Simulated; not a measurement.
**NiPdF6: from the start to rest**

The start is NiPdF6, a borrowed structure type, volume estimated. Where does it settle when we relax cell and atoms at 20 GPa, and what is it like there?

All numbers below are computed with an electronic-structure code (DFT, LDA, collinear spin, plane waves, PAW).

### Step 1. The structure

The structure is trigonal, space group R-3 (No. 148). Conventional cell: a = 4.855 Å, b = 4.855 Å, c = 13.141 Å, α = 90.00°, β = 90.00°, γ = 120.00°. Around F (site symmetry 1) lie 1 Pd at 1.80 Å and 1 Ni at 2.01 Å. Around Ni (site symmetry -3) lie 6 F at 2.01 Å. Around Pd (site symmetry -3) lie 6 F at 1.80 Å.

The coordinates stand in the input below.

The first density is read from a saved solution for the starting cell.

### Step 2. The relaxation

The input, input.yaml:

```yaml
crystal:
  lattice:
    - [2.42739355, 4.20436295, 0.0]
    - [-2.42739355, 4.20436295, 0.0]
    - [0.0, -2.80290864, 4.38035392]
  atoms:
    - { symbol: F, position: [0.244, 0.624, 0.775] }
    - { symbol: F, position: [0.907, 0.244, 0.775] }
    - { symbol: F, position: [0.624, 0.907, 0.775] }
    - { symbol: F, position: [0.756, 0.376, 0.225] }
    - { symbol: F, position: [0.093, 0.756, 0.225] }
    - { symbol: F, position: [0.376, 0.093, 0.225] }
    - { symbol: Ni, position: [0.5, 0.5, 0.5], spin: 2.0 }
    - { symbol: Pd, position: [0.0, 0.0, 0.0], spin: 1.0 }
kpoints:
  mp_grid: { grid: [5, 5, 5], shift: [0, 0, 0] }
magnetization:
  spin_polarized: true
scf:
  occupations: { method: fermi_dirac }
  lower_state_search: "off"
hamiltonian:
  pseudopotentials: { kind: paw }
  xc: lda
basis:
  ecutwfc: 420
  fft_grid_basis: typed
relax:
  max_steps: 40
  cell: { p_target: 20.0 }
  f_tol: 0.03
output:
  forces: true
  stress: true
  eigenvalues: true
  bader: true
  populations: true
  elf: true
  write_potential: true
  volumetric_format: npy
  dos:
    e_range: [-12, 8]
    de: 0.05
    projected: { site_lists: { F: [F], Ni: [Ni], Pd: [Pd] } }
  write_density: true
checkpoint:
  read: saved_state
```

Command:

```console
$ dft run input.yaml --threads 2 --pin off --max-ram 4096MiB --backend cpu --events-out ev --progress --plain --runs-dir out
```

The log of the run (excerpt; [...] marks lines left out):

```text
Warning: crystal.lattice misses the space group found at crystal.symmetry.tolerance 1.0e-5 in a digit that the deck types, which is why this is a warning: making the lattice exact moves one of its numbers by a whole unit of that number's last typed decimal, or more. The operation that it [...]
Warning: RAYON_NUM_THREADS=2 ignored (pool sized by the plan → 2); use --threads N
[...]
Pseudopotentials: kind: paw
Pseudopotential: F, paw, valence charge 7, recommended cutoff 420 eV (normal), F.paw
Pseudopotential: Ni, paw, valence charge 18, recommended cutoff 420 eV (normal), Ni.paw
Pseudopotential: Pd, paw, valence charge 18, recommended cutoff 420 eV (normal), Pd.paw
Functional definition: SPW92
[...]
Crystal: 8 atoms, lattice volume = 89.409 Å³
Basis set: ecut = 420 eV, 1737 PW (Γ)
Bands: 49, of which v1, the nominal top of the filled ones, is band 39 counted from 1 (38 counted from 0)
Symmetry: 6 space group operations
Space group: R-3 (ITA 148), of the structure as read, at distance tolerance 4.5e-5 Å
Magnetic group: BNS 148.17 (UNI 1247), of the structure as read, at distance tolerance 4.5e-5 Å
k-points: 23 of 125
[...]
Starting moments: Σ|m| = 3 μB on 2 of 8 sites; this step starts from the density that it was given
[...]
SCF iter   1: F=—  HF=-17373.410983 eV  |F-HF|=—  |Δ(HF+E_count)|=         —  Δρ=2.77e-2 (↑1.76e-2 ↓2.77e-2)  dr2=8.79e-2  dr2_m=1.03e-1  M=2.000 μB ∫|m|=2.051 μB  β_m=0.30  ethr=1.14e-4  ⟨swp⟩=1.9  Hψ=11227  notcnv=0
[...]
spin=Collinear: Resta preconditioning applied to the charge; magnetization (m = ρ↑ − ρ↓) channel mixes plain (no charge-response kernel on spin).
[...]
spin-set hold released at iteration 8 (site moments contracting): the magnetisation degrees of freedom join the quasi-Newton model from the next iteration; the mixer history was flushed
[...]
the search or the solves at the SCF's close seem to have found levels that the self-consistency loop had missed (the run counts 1). By its estimate they hold under 1e-12 electrons; where the run keeps them, the occupations were computed again with them
[...]
relax step   1: F+E_penalty+E_count = -17373.94604525 eV  Δ(F+E_penalty+E_count) = +0.000e0 eV  max|allowed force component| = 2.638e0 eV/Å  Δτ_max = 0.0000 Å  P = +13.711 GPa  Ω = 89.409 Å³  (12 SCF iters, dr2 threshold 1.00e-7 eV, accepted)
[...]
relax step   2: F+E_penalty+E_count = -17374.65800541 eV  Δ(F+E_penalty+E_count) = -7.120e-1 eV  max|allowed force component| = 1.430e0 eV/Å  Δτ_max = 0.1737 Å  P = +17.812 GPa  Ω = 78.506 Å³  energy of the carried Pulay correction = +8.519e-2 eV  (10 SCF iters, dr2 threshold 8.00e-7 eV, accepted)
[...]
spin=Collinear: Resta preconditioning applied to the charge; magnetization (m = ρ↑ − ρ↓) channel mixes plain (no charge-response kernel on spin).
[...]
SCF iter   4: F=—  HF=-17374.064139 eV  |F-HF|=—  |Δ(HF+E_count)|=   2.28e-2  Δρ=7.26e-3 (↑6.89e-3 ↓7.26e-3)  dr2=3.06e-2  dr2_m=2.30e-3  M=1.984 μB ∫|m|=2.048 μB  β_m=0.43  ethr=3.16e-4  ⟨swp⟩=2.0  Hψ=2598  notcnv=0  defer=86
```

### Step 3. The log goes on

The log, continued:

```text
SCF iter   5: F=—  HF=-17374.061801 eV  |F-HF|=—  |Δ(HF+E_count)|=   2.34e-3  Δρ=2.68e-3 (↑1.08e-3 ↓2.68e-3)  dr2=6.11e-3  dr2_m=6.16e-4  M=1.983 μB ∫|m|=2.053 μB  β_m=0.72  ethr=3.92e-5  ⟨swp⟩=2.0  Hψ=4335  notcnv=0  defer=86
SCF iter   6: F=—  HF=-17374.061481 eV  |F-HF|=—  |Δ(HF+E_count)|=   3.20e-4  Δρ=5.78e-4 (↑4.86e-4 ↓5.78e-4)  dr2=3.61e-4  dr2_m=1.15e-5  M=1.984 μB ∫|m|=2.056 μB  β_m=0.59  ethr=7.83e-6  ⟨swp⟩=2.3  Hψ=3959  notcnv=0  defer=86
SCF iter   7: F=—  HF=-17374.061249 eV  |F-HF|=—  |Δ(HF+E_count)|=   2.31e-4  Δρ=4.22e-4 (↑4.22e-4 ↓3.94e-4)  dr2=4.57e-4  dr2_m=3.09e-6  M=1.984 μB ∫|m|=2.056 μB  β_m=0.80  ethr=4.62e-7  ⟨swp⟩=2.5  Hψ=4068  notcnv=0  defer=86
SCF iter   8: F=—  HF=-17374.061229 eV  |F-HF|=—  |Δ(HF+E_count)|=   2.06e-5  Δρ=1.09e-4 (↑1.09e-4 ↓9.64e-5)  dr2=2.69e-5  dr2_m=2.41e-7  M=1.984 μB ∫|m|=2.056 μB  β_m=0.83  ethr=4.62e-7  ⟨swp⟩=1.0  Hψ=2166  notcnv=0  defer=86
SCF iter   9: F=—  HF=-17374.061227 eV  |F-HF|=—  |Δ(HF+E_count)|=   1.65e-6  Δρ=7.65e-5 (↑4.71e-5 ↓7.65e-5)  dr2=1.11e-5  dr2_m=2.22e-7  M=1.984 μB ∫|m|=2.056 μB  β_m=0.92  ethr=3.45e-8  ⟨swp⟩=2.4  Hψ=3725  notcnv=0  defer=86
SCF iter  10: F=-17374.061226 eV  HF=-17374.061226 eV  |F-HF|=3.26e-7  |Δ(HF+E_count)|=   7.57e-7  Δρ=1.34e-5 (↑1.24e-5 ↓1.34e-5)  dr2=3.91e-7  dr2_m=5.36e-9  M=1.984 μB ∫|m|=2.056 μB  ethr=1.03e-9  ⟨swp⟩=14.4  Hψ=19457  notcnv=0
SCF 3 converged in 10 iterations: F = -17374.061226 eV  dr2 = 3.91e-7
relax step   3: F+E_penalty+E_count = -17374.06122600 eV  Δ(F+E_penalty+E_count) = +5.968e-1 eV  max|allowed force component| = 7.243e-1 eV/Å  Δτ_max = 0.1689 Å  P = +27.855 GPa  Ω = 70.157 Å³  energy of the carried Pulay correction = +1.583e-1 eV  (10 SCF iters, dr2 threshold 8.00e-7 eV, accepted)
[... from here on, the SCF cycles and remarks between the steps are left out ...]
relax step   4: F+E_penalty+E_count = -17374.91317956 eV  Δ(F+E_penalty+E_count) = -8.520e-1 eV  max|allowed force component| = 8.807e-2 eV/Å  Δτ_max = 0.0981 Å  P = +15.064 GPa  Ω = 75.666 Å³  energy of the carried Pulay correction = +1.092e-1 eV  (10 SCF iters, dr2 threshold 8.00e-7 eV, accepted)
relax step   5: F+E_penalty+E_count = -17374.76283942 eV  Δ(F+E_penalty+E_count) = +1.503e-1 eV  max|allowed force component| = 7.515e-2 eV/Å  Δτ_max = 0.0098 Å  P = +19.360 GPa  Ω = 74.103 Å³  energy of the carried Pulay correction = +1.228e-1 eV  (11 SCF iters, dr2 threshold 8.00e-7 eV, accepted)
relax step   6: F+E_penalty+E_count = -17374.71513534 eV  Δ(F+E_penalty+E_count) = +4.770e-2 eV  max|allowed force component| = 2.402e-2 eV/Å  Δτ_max = 0.0074 Å  P = +20.274 GPa  Ω = 73.660 Å³  energy of the carried Pulay correction = +1.267e-1 eV  (7 SCF iters, dr2 threshold 8.00e-7 eV, accepted)
relax step   7: F+E_penalty+E_count = -17374.71798584 eV  Δ(F+E_penalty+E_count) = -2.850e-3 eV  max|allowed force component| = 4.417e-3 eV/Å  Δτ_max = 0.0022 Å  P = +20.115 GPa  Ω = 73.681 Å³  energy of the carried Pulay correction = +1.265e-1 eV  (7 SCF iters, dr2 threshold 7.47e-7 eV, accepted)
relax step   8: F+E_penalty+E_count = -17374.72594042 eV  Δ(F+E_penalty+E_count) = -7.955e-3 eV  max|allowed force component| = 2.102e-3 eV/Å  Δτ_max = 0.0014 Å  P = +20.007 GPa  Ω = 73.748 Å³  energy of the carried Pulay correction = +1.259e-1 eV  (7 SCF iters, dr2 threshold 1.42e-7 eV, accepted)
relax step   9: F+E_penalty+E_count = -17374.67735220 eV  Δ(F+E_penalty+E_count) = +4.859e-2 eV  max|allowed force component| = 3.677e-3 eV/Å  Δτ_max = 0.0000 Å  P = +18.763 GPa  Ω = 73.748 Å³  stress off target by 1.30e0 GPa  SCF on the basis re-selected at this cell (its energy is not comparable with the rows above)  (9 SCF iters)
relax step  10: F+E_penalty+E_count = -17374.62345541 eV  Δ(F+E_penalty+E_count) = +5.390e-2 eV  max|allowed force component| = 1.738e-3 eV/Å  Δτ_max = 0.0048 Å  P = +20.079 GPa  Ω = 73.267 Å³  energy of the carried Pulay correction = +4.360e-3 eV  (8 SCF iters, dr2 threshold 8.00e-7 eV, accepted)
relax step  11: F+E_penalty+E_count = -17374.62622520 eV  Δ(F+E_penalty+E_count) = -2.770e-3 eV  max|allowed force component| = 2.165e-4 eV/Å  Δτ_max = 0.0002 Å  P = +20.000 GPa  Ω = 73.291 Å³  energy of the carried Pulay correction = +4.149e-3 eV  (5 SCF iters, dr2 threshold 1.96e-8 eV, accepted)
relax step  12: F+E_penalty+E_count = -17374.62173785 eV  Δ(F+E_penalty+E_count) = +4.487e-3 eV  max|allowed force component| = 2.662e-4 eV/Å  Δτ_max = 0.0000 Å  P = +19.921 GPa  Ω = 73.291 Å³  stress off target by 8.58e-2 GPa  SCF on the basis re-selected at this cell (its energy is not comparable with the rows above)  (7 SCF iters)
relax step  13: F+E_penalty+E_count = -17374.61867356 eV  Δ(F+E_penalty+E_count) = +3.064e-3 eV  max|allowed force component| = 1.254e-4 eV/Å  Δτ_max = 0.0002 Å  P = +19.996 GPa  Ω = 73.264 Å³  energy of the carried Pulay correction = +2.427e-4 eV  (6 SCF iters, dr2 threshold 1.84e-8 eV, accepted)
iter 1 solved again at ethr=1.86e-7 eV; its pass at ethr=3.10e-3 eV (dr2=1.45e-4 eV) is discarded
SCF iter   1: F=—  HF=-17374.618405 eV  |F-HF|=—  |Δ(HF+E_count)|=         —  Δρ=4.30e-6 (↑4.30e-6 ↓4.07e-6)  dr2=1.23e-8  dr2_m=8.21e-11  M=1.973 μB ∫|m|=2.039 μB  β_m=0.30  ethr=1.86e-7  ⟨swp⟩=3.0  Hψ=14385  notcnv=0
eigensolver tolerance schedule: the retry pair's looser diagonalisation over-reported the residual by 11775.66 of it (diagonalisation noise at 2.39 of the residual, at the tolerance the schedule requests for it); recorded, not acted on — ethr = c·dr2/N_el stays at c = 1.0e-1
preconditioner: auto → Resta (q_TF=auto, 2.757 Å⁻¹)  ε∞=5.0  [insulator: Δε(μ)=0.685 eV  Ē_g=17.145 eV  σ=0.100 eV  W_gap=0.94  n_scr=20 (ndim 8)  ℏωp=34.2 eV  f_vac=0.040  D(μ)=0.36/eV (n_scr^D=0)  ε∞_Penn≈5.0]
spin=Collinear: Resta preconditioning applied to the charge; magnetization (m = ρ↑ − ρ↓) channel mixes plain (no charge-response kernel on spin).
SCF iter   2: F=—  HF=-17374.618406 eV  |F-HF|=—  |Δ(HF+E_count)|=   5.38e-7  Δρ=3.21e-6 (↑2.60e-6 ↓3.21e-6)  dr2=8.86e-9  dr2_m=3.54e-10  M=1.973 μB ∫|m|=2.039 μB  β_m=0.31  ethr=1.58e-11  ⟨swp⟩=3.0  Hψ=5035  notcnv=0
SCF iter   3: F=—  HF=-17374.618406 eV  |F-HF|=—  |Δ(HF+E_count)|=  3.24e-10  Δρ=2.46e-6 (↑2.46e-6 ↓2.01e-6)  dr2=6.00e-9  dr2_m=9.43e-11  M=1.973 μB ∫|m|=2.039 μB  β_m=0.31  ethr=1.14e-11  ⟨swp⟩=2.0  Hψ=2469  notcnv=0
SCF iter   4: F=—  HF=-17374.618406 eV  |F-HF|=—  |Δ(HF+E_count)|=  3.60e-10  Δρ=7.10e-7 (↑7.10e-7 ↓7.10e-7)  dr2=3.61e-10  dr2_m=3.67e-11  M=1.973 μB ∫|m|=2.039 μB  β_m=0.39  ethr=7.69e-12  ⟨swp⟩=1.0  Hψ=2254  notcnv=0
SCF iter   5: F=-17374.618406 eV  HF=-17374.618406 eV  |F-HF|=2.55e-11  |Δ(HF+E_count)|=  2.55e-11  Δρ=1.89e-7 (↑1.89e-7 ↓1.68e-7)  dr2=6.15e-11  dr2_m=3.36e-12  M=1.973 μB ∫|m|=2.039 μB  ethr=1.00e-12  ⟨swp⟩=5.1  Hψ=10337  notcnv=0
SCF 14 converged in 5 iterations: F = -17374.618406 eV  dr2 = 6.15e-11
relax step  14: F+E_penalty+E_count = -17374.61840573 eV  Δ(F+E_penalty+E_count) = +2.678e-4 eV  max|allowed force component| = 1.211e-4 eV/Å  Δτ_max = 0.0000 Å  P = +19.993 GPa  Ω = 73.264 Å³  stress off target by 7.83e-3 GPa  SCF on the basis re-selected at this cell (its energy is not comparable with the rows above)  (5 SCF iters)
basis re-selected at this cell: Δ(F+E_penalty+E_count) = +2.678e-4 eV, ΔP = -0.002 GPa vs the last step (what re-selecting the basis moved, of the pressure what is left beyond the Pulay correction that the steps carried, after the strain that the cell walked since its last selection, with what the two solves' SCF thresholds leave and, on support functions, any second-order correction that the steps lacked; it is no measure of the basis error at this ecutwfc). This SCF's stress stands 7.83e-3 GPa from its target on what of the cell is left free (relax.cell.stress_tol is 5.00e-2 GPa) and its largest allowed force component is 1.21e-4 eV/Å (relax.f_tol is 3.00e-2 eV/Å): within both
SCF converged after 5 iterations
Magnetization: 1.9733 μB (39.9866 up, 38.0134 down)
Absolute magnetization: 2.0445 μB (∫|ρ↑−ρ↓|, with the PAW one-centre terms)
Spin contamination: 0.0282 ħ² per cell (⟨S²⟩ above its minimum at these occupations)
Per-site moments (μB) at R_I (Å): [(0.06903296890517506, 0.7609627435341855), (0.06903296890517464, 0.7609627435341852), (0.06903296890517488, 0.7609627435341856), (0.06903296890517513, 0.7609627435341851), (0.0690329689051748, 0.7609627435341852), (0.06903296890517503, 0.7609627435341851), (1.4022661494618465, 0.7609627435341851), (0.07669457010383281, 0.7832730078629384)]
Free energy (F): -17374.618406 eV
Harris-Foulkes:  -17374.618406 eV  (|F-HF|=2.55e-11)
Internal energy: -17374.598029 eV  (E = F + TS)
E sigma→0 (E₀):  -17374.608218 eV
Entropy (-TS):   -0.020376 eV (-2.547 meV/atom)
Fermi energy:    9.694149 eV
--- Per-component energies (eV) ---
  E_band       = -839.612473
  E_kinetic    = 2019.948433
  E_local      = -9604.611697  (includes V_loc(G=0)·N_el)
  E_nonlocal   = 1319.877876
  E_hartree    = 3797.539150
  E_xc         = -717.087174
  E_vxc        = -922.512804  (∫ρ·V_xc dr)
  E_paw        = -6305.202711  (= ΣΔE_a)
  E_vpaw       = -1247.404708  (= ΣTr[D̂ρ^β])
  E_aug_tail   = 0.012845  (compensation charges beyond the density's cutoff)
  E_ewald      = -7886.869116
  E_core_change = 1.794365  (= ΣΔE_core)
  E_smearing   = -0.020376  (= −TS)
  E_closure    = -0.000000  (closes the sum)
  Σ components = -17374.618406   (vs F -17374.618406, Δ=0.00e0)
--- Forces (eV/Å), atoms counted from 1 ---
  atom   1  F     -0.00003304    -0.00012075     0.00002826
  atom   2  F      0.00012109     0.00003176     0.00002826
  atom   3  F     -0.00008805     0.00008899     0.00002826
  atom   4  F      0.00003304     0.00012075    -0.00002826
  atom   5  F     -0.00012109    -0.00003176    -0.00002826
  atom   6  F      0.00008805    -0.00008899    -0.00002826
  atom   7  Ni     0.00000000    -0.00000000     0.00000000
  atom   8  Pd     0.00000000    -0.00000000     0.00000000
  max |Σ_I F_I| component: 4.34e-18 eV/Å
--- Stress (GPa, compression-positive) ---
       19.992166       0.000000       0.000000
       -0.000000      19.992166      -0.000000
        0.000000      -0.000000      19.995051
  P = ⅓ Tr σ = 19.9931 GPa (199.931 kbar)
--- Band table (eV; the first three rows and the last of 46) ---
  k-point 0 ↑: bands = ["-94.2824", "-76.9227", "-55.1135", "-55.1135", "-55.0298", "-42.7003", "-42.7003", "-42.6712", "-15.1136", "-13.7986", "-13.7986", "-13.7046", "-13.3198", "-13.3198", "0.9818", "0.9818", "1.0327", "2.1582", "2.1582", "2.6090", "2.6090", "2.7119", "3.3227", "3.7990", "3.8407", "5.2320", "5.2320", "5.8094", "5.8094", "6.3482", "6.3819", "6.3819", "6.5809", "6.5809", "6.8341", "7.6094", "7.6094", "8.3295", "9.2675", "9.2675", "10.9927", "10.9927", "15.2994", "20.3129", "22.9892", "23.1709", "23.4359", "23.4359", "24.6963"]
  k-point 1 ↑: bands = ["-94.2824", "-76.9227", "-55.1135", "-55.1135", "-55.0298", "-42.7004", "-42.7004", "-42.6713", "-14.9933", "-13.8563", "-13.7680", "-13.7680", "-13.3535", "-13.3535", "1.0149", "1.0149", "1.3765", "2.3228", "2.3228", "2.5194", "2.5194", "2.5774", "3.2662", "3.6611", "4.1395", "5.0211", "5.0211", "5.5359", "5.5359", "5.5686", "6.2782", "6.2782", "7.0478", "7.0478", "7.2306", "7.8008", "7.8008", "8.2470", "9.2266", "9.2266", "10.7892", "10.7892", "15.8810", "19.9521", "23.1755", "23.3343", "23.5135", "23.5135", "24.6655"]
  k-point 2 ↑: bands = ["-94.2824", "-76.9227", "-55.1135", "-55.1135", "-55.0298", "-42.7004", "-42.7004", "-42.6714", "-14.6660", "-14.2335", "-13.7038", "-13.7038", "-13.4226", "-13.4226", "1.0683", "1.0683", "2.1987", "2.2793", "2.2793", "2.5979", "2.8204", "2.8977", "2.8977", "3.7291", "4.1438", "4.1450", "4.1450", "4.7372", "5.7935", "5.7935", "6.0837", "6.0837", "7.5629", "7.5964", "7.5964", "7.9932", "7.9932", "8.0588", "9.2161", "9.2161", "10.3735", "10.3735", "17.2573", "18.8282", "23.3994", "23.6800", "23.6800", "23.8777", "24.2528"]
  k-point 22 ↓: bands = ["-92.4819", "-76.8479", "-53.3788", "-53.3788", "-53.2858", "-42.6279", "-42.6275", "-42.5929", "-14.1198", "-14.0925", "-13.6915", "-13.6064", "-13.5050", "-13.3469", "0.9654", "1.4059", "1.8949", "2.1596", "2.3917", "2.6913", "2.8802", "3.4496", "3.5610", "3.8168", "4.4185", "4.7832", "5.3930", "5.5959", "5.6557", "5.8360", "5.8701", "6.0100", "7.2909", "7.5133", "7.7945", "8.8296", "8.9278", "9.0653", "10.1387", "10.2787", "11.1137", "11.2017", "18.9568", "19.4780", "21.0227", "21.8364", "22.5198", "23.9616", "24.5561"]
--- Relaxed structure (11 steps of the walk, 11 accepted, 3 SCFs on fresh bases) ---
  F+E_penalty+E_count = -17374.61840573 eV   max|allowed force component| = 1.211e-4 eV/Å   (the final SCF, on the basis selected at the relaxed cell)
  cell:  # Å, volume = 73.2641 Å³
    - [2.2286312764869165, 3.8601026022124207, 2.93743695020998e-9]
    - [-2.2286312764869165, 3.8601026022124207, 2.93743695020998e-9]
    - [-8.250704942265755e-18, -2.573401738048643, 4.258178744407418]
  atoms:
    - { symbol: F, position: [0.25525787602932354, 0.5557385451961677, 0.7460405023194461] }
    - { symbol: F, position: [0.9350440810939546, 0.2552578760293238, 0.7460405023194462] }
    - { symbol: F, position: [0.5557385451961678, 0.9350440810939549, 0.7460405023194462] }
    - { symbol: F, position: [0.7447421239706763, 0.44426145480383206, 0.25395949768055365] }
    - { symbol: F, position: [0.06495591890604525, 0.7447421239706763, 0.25395949768055376] }
    - { symbol: F, position: [0.4442614548038323, 0.06495591890604527, 0.2539594976805538] }
    - { symbol: Ni, position: [0.49999999999999994, 0.49999999999999994, 0.49999999999999994] }
    - { symbol: Pd, position: [-4.996722813450112e-19, -6.999682980918437e-19, -1.0787195238143712e-18] }
--- Löwdin populations: 8 sites ---
  site symbol       q [e]    m [muB]
     0      F      7.4856     0.0875
     1      F      7.4856     0.0875
     2      F      7.4856     0.0875
     3      F      7.4856     0.0875
     4      F      7.4856     0.0875
     5      F      7.4856     0.0875
     6     Ni     16.7010     1.3681
     7     Pd     16.0040     0.0763
  spilling = 0.004890 (of n_electrons = 78.000000)
--- Bader charges: 8 sites ---
  site symbol  charge [e]  shift [e]    m [muB]
     0      F     -0.5335     0.0053     0.0728
     1      F     -0.5335     0.0053     0.0728
     2      F     -0.5335     0.0053     0.0728
     3      F     -0.5335     0.0053     0.0728
     4      F     -0.5335     0.0053     0.0728
     5      F     -0.5335     0.0053     0.0728
     6     Ni      1.4858     0.0147     1.4443
     7     Pd      1.7151     0.0173     0.0920
  estimated error of the sums over rays = 3.1e-4 e
```

Wall time 74 s (2 threads of Intel Xeon Platinum 8559C (Emerald Rapids), shared host); peak memory 0.52 GiB.

The steps of the relaxation:

| step | energy from step 1 (eV/cell) | largest force component (eV/Å) | pressure (GPa) | volume (Å³) |
| --- | --- | --- | --- | --- |
| 1 | 0.0000 | 2.6383 | 13.71 | 89.41 |
| 2 | -0.7120 | 1.4299 | 17.81 | 78.51 |
| 3 | -0.1152 | 0.7243 | 27.85 | 70.16 |
| 4 | -0.9671 | 0.0881 | 15.06 | 75.67 |
| 5 | -0.8168 | 0.0751 | 19.36 | 74.10 |
| 6 | -0.7691 | 0.0240 | 20.27 | 73.66 |
| 7 | -0.7719 | 0.0044 | 20.12 | 73.68 |
| 8 | -0.7799 | 0.0021 | 20.01 | 73.75 |
| 9 | -0.7313 | 0.0037 | 18.76 | 73.75 |
| 10 | -0.6774 | 0.0017 | 20.08 | 73.27 |
| 11 | -0.6802 | 0.0002 | 20.00 | 73.29 |
| 12 | -0.6757 | 0.0003 | 19.92 | 73.29 |
| 13 | -0.6726 | 0.0001 | 20.00 | 73.26 |
| 14 | -0.6724 | 0.0001 | 19.99 | 73.26 |

Step 1 is the start. Steps 9, 12, 14 repeat the geometry before on a plane-wave basis chosen anew for that cell, so the energy can jump there without any move; the table keeps such jumps.

| input's cell | before | after | change |
| --- | --- | --- | --- |
| a (Å) | 4.855 | 4.457 | -8.2 % |
| b (Å) | 4.855 | 4.457 | -8.2 % |
| c (Å) | 5.200 | 4.975 | -4.3 % |
| α (°) | 117.83 | 116.61 | -1.21° |
| β (°) | 117.83 | 116.61 | -1.21° |
| volume (Å³/atom) | 11.18 | 9.16 | -18.1 % |

The largest move, 0.26 Å, apart from the change of the cell, is shared by several atoms, F6 among them.

At a target of 20 GPa the walk lowers the enthalpy E + PV, so the energy alone may rise.

### Step 4. States by energy

States per cell by energy window, from dos.tsv and pdos.tsv (tetrahedra; eV from the Fermi level):

| from | to | total | up | down | F p | Ni d | Pd d |
| --- | --- | --- | --- | --- | --- | --- | --- |
| -4.5 | -4.0 | 5.09 | 2.70 | 2.38 | 4.44 | 0.27 | 0.31 |
| -4.0 | -3.5 | 4.81 | 1.95 | 2.86 | 4.39 | 0.15 | 0.21 |
| -3.5 | -3.0 | 0.37 | 0.07 | 0.29 | 0.33 | 0.01 | 0.02 |
| -3.0 | -2.5 | 1.27 | 1.11 | 0.15 | 0.35 | 0.30 | 0.59 |
| -2.5 | -2.0 | 4.02 | 1.88 | 2.14 | 1.40 | 0.77 | 1.77 |
| -2.0 | -1.5 | 2.60 | 1.89 | 0.71 | 0.89 | 1.11 | 0.56 |
| -1.5 | -1.0 | 1.56 | 1.10 | 0.46 | 0.44 | 0.90 | 0.20 |
| -1.0 | -0.5 | 3.48 | 0.93 | 2.54 | 0.79 | 2.37 | 0.26 |
| -0.5 | 0.0 | 1.07 | 1.07 | 0.00 | 0.42 | 0.54 | 0.08 |
| 0.0 | 0.5 | 0.66 | 0.00 | 0.66 | 0.20 | 0.21 | 0.22 |
| 0.5 | 1.0 | 2.68 | 1.34 | 1.34 | 1.07 | 0.33 | 1.15 |
| 1.0 | 1.5 | 1.60 | 0.65 | 0.95 | 0.57 | 0.67 | 0.32 |
| 1.5 | 2.0 | 1.03 | 0.00 | 1.03 | 0.37 | 0.49 | 0.15 |
| 2.0 | 2.5 | 0.02 | 0.00 | 0.02 | 0.01 | 0.01 | 0.00 |
| 2.5 | 3.0 | 0.00 | 0.00 | 0.00 | 0.00 | 0.00 | 0.00 |

On the mesh the valence top lies at -0.36 eV and the conduction bottom at 0.33 eV on this scale.

(Part 1 of 2 ends here.)
